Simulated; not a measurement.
Polymorphs of Ta6Mo

These are results of an electronic-structure code, DFT PBE, scalar-relativistic, plane waves, PAW, not measurements. All cells share a 420 eV cutoff and Γ-centred k meshes spaced at most about 0.3 Å⁻¹ (about 0.25 or finer for metals, 2π included). No spin polarisation.

The zero of energy is the elements' standard structures at the same level; no fitted shifts are applied.

All energies are static (0 K, no zero-point motion). Only the structures computed here compete, so a lower one can exist. For metals, differences of a few meV/atom aren't resolved. These runs have no spin–orbit coupling, which can matter for Ta.

Invented guesses were relaxed alike, and ends that match in structure were merged. ΔE counts from the first row. Coordination counts all near atoms (those within 1.25 times the shortest distance at each site; a plus sign parts nearer from farther groups). The ends were matched against large subsets of the Crystallography Open Database and the Materials Project, so a missing match doesn't prove that a structure is unreported.

```
#                         reached from  type and space group  atoms  Å³/atom    coordination  ΔE (meV/atom)  gap on mesh (eV)  in databases
1  a cell proposed by chemical analogy        R-3m (No. 166)      7     17.9  Ta 8+6, Mo 8+6              0              0.00      no match
2  a cell proposed by chemical analogy         R-3 (No. 148)      7     17.9  Ta 8+6, Mo 8+6              6              0.00      no match
3                          random cell       Fm-3m (No. 225)      7     19.8    Ta 10, Mo 12            645              0.00      no match
```

The lowest: Space group R-3m (No. 166), trigonal, a = 4.671 Å, c = 19.855 Å. Ta on its first site has 1 Mo at 2.80 Å, 7 Ta at 2.83–2.91 Å and 6 Ta at 3.29–3.30 Å; around Ta on its second site lie 8 Ta at 2.77–2.88 Å, 3 Ta at 3.30 Å and 3 Mo at 3.31 Å; around Ta on its third site lie 5 Ta at 2.84–2.91 Å, 3 Mo at 2.85 Å and 6 Ta at 3.26–3.29 Å; Mo has 8 Ta at 2.80–2.85 Å and 6 Ta at 3.31 Å. Its energy over the elements is −0.04 eV/atom. A negative formation energy is needed for stability but isn't enough: competing phases decide. An observed structure of this formula, if there is one, may be missing.

```
Ta Mo
1.0
     2.33559    1.34845    6.61832
    -2.33559    1.34845    6.61832
     0.00000   -2.69690    6.61832
Ta Mo
6 1
Cartesian
  0.0000 0.0000 17.0587
  0.0000 0.0000 11.3129
  0.0000 0.0000 2.7963
  0.0000 0.0000 8.5421
  0.0000 0.0000 14.1509
  0.0000 0.0000 5.7041
  0.0000 0.0000 0.0000
```

The second: Space group R-3 (No. 148), trigonal, a = 12.289 Å, c = 2.871 Å. Ta has 1 Mo at 2.81 Å, 7 Ta at 2.84–2.88 Å, 5 Ta at 3.22–3.37 Å and 1 Mo at 3.30 Å; Mo has 6 Ta at 2.81 Å, 2 Mo at 2.87 Å and 6 Ta at 3.30 Å. Counting all near atoms, the first and the second both have Ta 8+6, Mo 8+6. Cells relaxed within their symmetry can be saddle points. Some structure types and database cells were kept out of the candidates from the start, so a known form may be missing.
